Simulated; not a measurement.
The cell is LiF as a honeycomb monolayer; cell and atoms were relaxed with r2SCAN. In-plane lattice: a = 3.086 Å, b = 3.086 Å, γ = 120.0°; thickness between the outer nuclei 0.00 Å. Around Li lie 3 F at 1.78 Å; around F lie 3 Li at 1.78 Å.

```yaml
crystal:
  lattice:
    - [3.08604, 0.00000, 0.00000]
    - [-1.54302, 2.67259, 0.00000]
    - [0.00000, 0.00000, 24.60000]
  atoms:
    - { symbol: Li, position: [0.33333, 0.66667, 0.33333] }
    - { symbol: F, position: [0.66667, 0.33333, 0.33333] }
```
The sheet repeats along a and b alone.

The questions ask for values computed with a PAW code on this geometry. The calculation is spin-unpolarised, and the structure need not be a phase that has been made.

(1) What gap does PBE give, and where are the band edges?

(2) How does the gap change from PBE to r2SCAN (12×12×1)?

(3) How does the gap change from PBE to PBE0 (6×6×1)?

## Answers

(1) The PBE gap is indirect, 6.80 eV (K to Γ), below the direct gap of 6.93 eV at Γ.

(2) The r2SCAN gap is indirect, 7.72 eV (K to Γ), below the direct gap of 7.84 eV at Γ. The gap differs by +0.92 eV from PBE's.

(3) The PBE0 gap is indirect, 9.34 eV (K to Γ), below the direct gap of 9.49 eV at Γ. The gap differs by +2.54 eV from PBE's.

The meshes of the hybrids are coarse, so their gaps aren't converged to the digits shown.

Set aside, since their points miss a band edge that the other levels read or their mesh is too coarse: r2SCAN0, Hartree-Fock.

Timing: 5 timed runs behind this (inputs of 2 atoms) took 2.5 to 21 s of wall time each (median 7.5 s), on 2 threads of AMD EPYC 7R13 (Zen 3), plus one NVIDIA H100 GPU for 3 of the runs. Among them: PBE band structure, 2.5 s on 2 threads; PBE0 single point, 21 s on one NVIDIA H100 GPU, with 2 threads. This isn't a like-for-like benchmark. The hosts were shared, and the program was a development build.
